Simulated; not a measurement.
Zone-centre phonons of AgSbO3 at 0.5 GPa: input and output

Theory: DFT PBEsol, scalar-relativistic, plane waves, PAW.

Launched with:
```bash
dft run input.yaml --threads 1 --pin off --max-ram 1280MiB --backend cpu --events-out ev --progress --plain --runs-dir out
```

Input (bare energies are in eV):
```yaml
crystal:
  lattice:
    - [3.9374, 0.0, 0.0]
    - [0.0, 3.9374, 0.0]
    - [0.0, 0.0, 3.9374]
  atoms:
    - { symbol: Ag, position: [0.0, 0.0, 0.0] }
    - { symbol: Sb, position: [0.5, 0.5, 0.5] }
    - { symbol: O, position: [0.5, 0.5, 0.0] }
    - { symbol: O, position: [0.5, 0.0, 0.5] }
    - { symbol: O, position: [0.0, 0.5, 0.5] }
basis:
  ecutwfc: 420
kpoints:
  mp_grid: { grid: [10, 10, 10] }
hamiltonian:
  xc: pbesol
scf:
  occupations: { method: fermi_dirac, width: 0.15 }
output:
  eigenvalues: true
phonons:
  method: dfpt
  eigenvectors: true
```

The end of the output:
```
--- Phonons (Γ-DFPT): 4 representative perturbations + reference, on 216 of 1000 k-points (Σ response iterations 32) ---
  k mesh reduced under 8 symmetry operations, with k and −k counted as one. Each operation leaves every solved displacement unchanged or reverses it
  ASR residual: 1.685e-4 → 0.000e0 eV/Å²; symmetrization residual: 2.614e-5 eV/Å²
  ASR residual per site (eV/Å²): 1.78e-5 4.83e-6 1.69e-4 1.69e-4 1.69e-4
  Γ frequencies (cm⁻¹): -65.19 -65.19 -65.19 0.00 0.00 0.00 65.10 65.10 65.10 174.69 174.69 174.69 717.14 717.14 717.14
  non-analytic LO–TO correction: not included (Born effective charges unavailable; polar crystals: no LO–TO splitting at Γ)
```

It took 14 min on 1 thread of Arm Neoverse N1, on a shared host, peak memory 1.1 GiB.

Its imaginary modes show that this cell, the ideal cubic perovskite prototype, isn't a minimum of the energy. In a metal, frequencies and elastic constants depend on the k mesh and the smearing, soft modes and shear constants most. Spin–orbit coupling is left out, which matters for heavy elements. A semilocal functional can close a gap that the real compound has.

Negative frequencies stand for imaginary ones: the cell is unstable against these modes.